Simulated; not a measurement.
The structure comes from a relaxation in the same program, started in the CsCl type, and has space group Pm-3m. Whether it is a known phase or the ground state wasn't checked.

An input for TiAs and the output that it gave: DFT, PBE, PAW with the program's default frozen-core files, scalar-relativistic.

Command: `dft run input.yaml --threads 1 --pin off --max-ram 2048MiB --backend cpu --events-out ev --progress --plain --runs-dir out` The run took 26 s on 1 thread of Arm Neoverse N1, on a shared host.

```yaml
crystal:
  lattice:
    - [3.1951222052, 0.0, 0.0]
    - [0.0, 3.1951222052, 0.0]
    - [0.0, 0.0, 3.1951222052]
  atoms:
    - { symbol: Ti, position: [0.0, 0.0, 0.0] }
    - { symbol: As, position: [0.5, 0.5, 0.5] }
kpoints:
  mp_grid: { grid: [12, 12, 12] }
  band_path:
    path:
      - [0.0, 0.0, 0.0]
      - [0.0, 0.5, 0.0]
      - [0.5, 0.5, 0.0]
      - [0.0, 0.0, 0.0]
      - [0.5, 0.5, 0.5]
      - [0.0, 0.5, 0.0]
      - [0.5, 0.5, 0.5]
      - [0.5, 0.5, 0.0]
    npoints: 14
scf:
  occupations: { method: fermi_dirac, width: 0.03 }
hamiltonian:
  xc: pbe
  pseudopotentials: { kind: paw }
output:
  forces: true
  stress: true
  eigenvalues: true
  efg: { contact_densities: true }
  populations: true
  bader: true
  dos: { projected: true, de: 0.2, e_range: [-14, 8] }
  write_density: true
  write_potential: true
  elf: true
  volumetric_format: npy
```

The log:

```
Engine: dft
Pseudopotentials: kind: paw
Pseudopotential: Ti, paw, valence charge 12, recommended cutoff 420 eV (normal)
Pseudopotential: As, paw, valence charge 15, recommended cutoff 420 eV (normal)
Functional definition: PBE
  parameter kappa = 0.804
  parameter beta = 0.06672455060314922
  exchange = pbe_x(kappa = kappa, mu = beta*pi^2/3)
  correlation = pbe_c(beta = beta)
Crystal: 2 atoms, lattice volume = 32.618 Å³
Basis set: ecut = 420 eV, 619 PW (Γ), exchange–correlation on 48×48×48 points (8 copies of the dense FFT grid, shifted against one another)
Bands: 18, of which v1, the nominal top of the filled ones, is band 14 counted from 1 (13 counted from 0)
Symmetry: 48 space group operations
Space group: Pm-3m (ITA 221), of the structure as read, at distance tolerance 3.2e-5 Å
k-points: 84 of 1728
Non-local potential: Ti, projectors of the file, l = 0: 3, l = 1: 2, l = 2: 3, l = 3: 1
Non-local potential: As, projectors of the file, l = 0: 2, l = 1: 2, l = 2: 3, l = 3: 1
PAW form: soft (Blöchl's): semilocal exchange-correlation on the pseudo side does not see the compensation charge
PAW one-centre angular grid: Ti, 590 points (default); XC on 64 Gauss nodes
PAW one-centre angular grid: As, 590 points (default); XC on 64 Gauss nodes
Initial density: superposition of atomic densities (neutral atoms: chi_scale 0, normalization atom), corrected by the library's trained network
Initial wavefunctions: pseudopotential atomic-orbital guess
Functional: x = pbe(κ = 0.804, μ = 0.2195149727645171), c = pbe(β = 0.06672455060314922)
SCF iter   1: F=—  HF=-7356.962393 eV  |F-HF|=—  |Δ(HF+E_count)|=         —  Δρ=3.46e-3  dr2=4.55e-3  ethr=1.77e-3  ⟨swp⟩=5.4  Hψ=6175  notcnv=0
preconditioner: auto → none  [metal: Δε(μ)=0.028 eV  Ē_g=6.752 eV  σ=0.030 eV  W_gap=0.23  n_scr=6 (ndim 8)  ℏωp=19.5 eV  f_vac=0.000  D(μ)=3.05/eV (n_scr^D=32)  sad-step TF]
SCF iter   2: F=—  HF=-7356.962281 eV  |F-HF|=—  |Δ(HF+E_count)|=   1.12e-4  Δρ=2.45e-3  dr2=2.71e-3  ethr=1.69e-5  ⟨swp⟩=1.2  Hψ=2201  notcnv=0
SCF iter   3: F=—  HF=-7356.962141 eV  |F-HF|=—  |Δ(HF+E_count)|=   1.40e-4  Δρ=4.49e-4  dr2=1.05e-4  ethr=1.00e-5  ⟨swp⟩=2.5  Hψ=2472  notcnv=0
SCF iter   4: F=—  HF=-7356.962098 eV  |F-HF|=—  |Δ(HF+E_count)|=   4.26e-5  Δρ=1.86e-4  dr2=5.41e-6  ethr=3.91e-7  ⟨swp⟩=2.0  Hψ=2510  notcnv=0
SCF iter   5: F=—  HF=-7356.962080 eV  |F-HF|=—  |Δ(HF+E_count)|=   1.83e-5  Δρ=6.77e-5  dr2=8.75e-7  ethr=2.00e-8  ⟨swp⟩=2.0  Hψ=2547  notcnv=0
SCF iter   6: F=-7356.962080 eV  HF=-7356.962080 eV  |F-HF|=4.65e-8  |Δ(HF+E_count)|=   1.66e-7  Δρ=1.04e-5  dr2=2.03e-8  ethr=3.70e-10  ⟨swp⟩=5.3  Hψ=8987  notcnv=0
SCF 1 converged in 6 iterations: F = -7356.962080 eV  dr2 = 2.03e-8
  greatest PAW one-centre occupation: 0.999 electrons in one spin orbital (limit 2), on the As atom at site 1 (counted from 0), in its partial waves of l = 2
NSCF: frozen V_eff on 99 k-points
SCF converged after 6 iterations
Free energy (F): -7356.962080 eV
Harris-Foulkes:  -7356.962080 eV  (|F-HF|=4.65e-8)
Internal energy: -7356.953350 eV  (E = F + TS)
E sigma→0 (E₀):  -7356.957715 eV
Entropy (-TS):   -0.008730 eV (-4.365 meV/atom)
Fermi energy:    14.647853 eV
--- Per-component energies (eV) ---
  E_band       = -309.101168
  E_kinetic    = 377.958638
  E_local      = -2121.648432  (includes V_loc(G=0)·N_el)
  E_nonlocal   = -661.500115
  E_hartree    = 1119.506492
  E_xc         = -178.232198
  E_vxc        = -203.360678  (∫ρ·V_xc dr)
  E_paw        = -2883.289694  (= ΣΔE_a)
  E_vpaw       = 60.428734  (= ΣTr[D̂ρ^β])
  E_aug_tail   = 0.000131  (compensation charges beyond the density's cutoff)
  E_ewald      = -3009.748172
  E_smearing   = -0.008730  (= −TS)
  E_closure    = -0.000000  (closes the sum)
  Σ components = -7356.962080   (vs F -7356.962080, Δ=0.00e0)
--- Forces (eV/Å), atoms counted from 1 ---
  atom   1  Ti     0.00000000     0.00000000     0.00000000
  atom   2  As     0.00000000    -0.00000000     0.00000000
  max |Σ_I F_I| component: 1.84e-30 eV/Å
--- Stress (GPa, compression-positive) ---
        0.013474       0.000000       0.000000
        0.000000       0.013474       0.000000
        0.000000       0.000000       0.013474
  P = ⅓ Tr σ = 0.0135 GPa (0.135 kbar)
--- PAW observables at the nuclei: V_zz in 10²¹ V/m², potentials from the cell's mean, atoms counted from 1 ---
  atom   1  Ti V_zz =    +0.000000   η = 0.0000   by run symmetry: forbidden
            electrostatic potential = -2532.281152 V   contact ρ = 56781.424487 e/Å³
  atom   2  As V_zz =    +0.000000   η = 0.0000   by run symmetry: forbidden
            electrostatic potential = -4520.382483 V   contact ρ = 235500.837212 e/Å³
--- Band table (eV; the first three rows and the last of 84) ---
  k-point 0: bands = ["-42.2283", "-20.6124", "-20.6124", "-20.6031", "-20.6031", "-20.6031", "-18.4354", "-18.4354", "-18.4354", "1.3722", "13.4043", "13.4043", "15.4185", "15.4185", "15.4185", "16.4928", "16.4928", "16.4928"]
  k-point 1: bands = ["-42.2274", "-20.6124", "-20.6112", "-20.6038", "-20.6038", "-20.6030", "-18.4466", "-18.4339", "-18.4339", "1.4630", "13.0241", "13.4483", "15.1378", "15.1378", "15.3325", "16.5030", "16.8455", "16.8455"]
  k-point 2: bands = ["-42.2248", "-20.6122", "-20.6081", "-20.6058", "-20.6058", "-20.6029", "-18.4771", "-18.4297", "-18.4297", "1.7283", "11.9517", "13.5727", "14.6779", "14.6779", "15.4752", "16.5310", "17.5243", "17.5243"]
  k-point 83: bands = ["-42.1878", "-20.6253", "-20.6253", "-20.6253", "-20.5834", "-20.5834", "-18.5376", "-18.5376", "-18.5376", "6.3504", "9.8970", "9.8970", "9.8970", "17.4305", "17.4305", "17.8484", "17.8484", "17.8484"]
--- Löwdin populations: 2 sites ---
  site symbol       q [e]
     0     Ti     11.4903
     1     As     15.3997
  spilling = 0.004072 (of n_electrons = 27.000000)
--- Bader charges: 2 sites ---
  site symbol  charge [e]  shift [e]
     0     Ti      1.1685     0.0047
     1     As     -1.1685     0.0047
  estimated error of the sums over rays = 3.1e-4 e
```

Spin polarisation is left out, and whether a magnetic state lies lower isn't shown here.
